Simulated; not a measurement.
Theory: DFT PBE, scalar-relativistic, plane waves, PAW. Each cell gets a short relaxation within its symmetry: 420 eV, a coarse mesh through Γ, smearing of 0.2 eV, at most 16 steps to 0.08 eV/Å and 0.8 GPa. No spin polarisation. Energies are free energies per atom, good to about 0.1 eV/atom between metallic cells, end volumes are rough, and groups of ends are read at 0.1 Å.

Two trial cells of Pd₂W₂Se, not yet relaxed:

A.

```
Pd W Se
1.0
     2.95000    0.00000    0.00000
    -1.47500    2.55477    0.00000
     0.00000    0.00000   11.68000
Pd W Se
2 2 1
Cartesian
  0.0000 1.7032 7.1832
  1.4750 0.8516 4.4968
  1.4750 0.8516 9.6944
  0.0000 1.7032 1.9856
  0.0000 0.0000 0.0000
```

B.

```
Pd W Se
1.0
    -2.08240    2.08240    4.97406
     2.08240   -2.08240    4.97406
     2.08240    2.08240   -4.97406
Pd W Se
2 2 1
Direct
  0.75000 0.25000 0.50000
  0.25000 0.75000 0.50000
  0.63736 0.63736 0.00000
  0.36264 0.36264 0.00000
  0.00000 0.00000 0.00000
```

Question: Does the order of the two change on relaxation?

Answer: As given, A is lower by 0.95 eV/atom. Relaxed, A is lower by 0.42 eV/atom, so the order holds. A goes from P-3m1 at 17.6 Å³/atom to P-3m1 at 15.9 Å³/atom and gains 0.22 eV/atom. B goes from I4/mmm at 17.3 Å³/atom to I4/mmm at 17.2 Å³/atom and gains 0.76 eV/atom. The closest pair in A goes from W–Se at 2.62 Å to W–Se at 2.67 Å. The closest pair in B goes from Pd–W at 2.36 Å to Pd–Pd at 2.54 Å. At the end: counting Pd or W atoms around Se (for each partner element, those within 1.25 times its shortest distance or 1.15 times the sum of covalent radii, where it is the nearest in units of that sum or under 1.3), A has Se 6 and B has Se 8. The lowest end among all the guesses of this search lies 0.17 eV/atom under the better of the two.

These runs have no spin–orbit coupling, which can matter for W.

Run times: of two of the runs behind this (PBE cell relaxation; inputs of 5 atoms), the shorter needed 19 s of wall time and the longer 66 s, on one thread of Intel Xeon Platinum 8375C (Ice Lake). Launch command: `dft run input.yaml --threads 1 --pin off --max-ram 2560MiB --backend cpu --events-out ev --progress --plain --runs-dir out`. The hosts were shared, and the program was a development build.
